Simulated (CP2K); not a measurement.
Crystal: TiP.

```
Ti P
1.0
     3.92487    0.00000    0.00000
     1.96243    3.39903    0.00000
     1.96243    1.13301    3.20464
Ti P
1 1
Direct
  0.50000 0.50000 0.50000
  0.25000 0.25000 0.25000
```

The cell was built by a generator and needn't be a form met in nature.

Base run:

| Item | Value |
| --- | --- |
| Program | CP2K 2026.2 |
| Functional | PBEsol |
| Potentials or basis | POTENTIAL_UZH Ti GTH-PBE-q12, P GTH-PBE-q5; TZVP-MOLOPT-PBE-GTH basis |
| Density cutoff | 9184 eV |
| k mesh | 8 × 8 × 8 |
| Occupations | fermi-dirac, width 0.05 eV |
| Spin | no spin polarisation |

Its results: band gap on the k mesh none (metal or under the smearing width); pressure -2.1 GPa.

Q: The run is repeated on the same cell with these changes: functional from PBEsol to BLYP. What comes out?

A: Band gap on the k mesh none (metal or under the smearing width); pressure 3.7 GPa.

BLYP binds less tightly than PBEsol, so the same cell stands under more pressure.

Caveats: the potentials were made for another functional, which shifts forces and pressure; the basis of atomic orbitals isn't converged, which shifts pressures, moduli and gaps.

Not every run made on this cell is shown here.

Wall-clock times with 2 atoms in the input: PBEsol band structure, 35 s; BLYP single point, 37 s. They ran on one thread of AMD EPYC 9R45 (Zen 5). Launch command of the longer: `OMP_NUM_THREADS=1 cp2k.psmp -i tip_scf.inp -o tip_scf.out`. The times give a sense of scale, and aren't a controlled comparison. The hosts were shared with other jobs, which can slow a run.
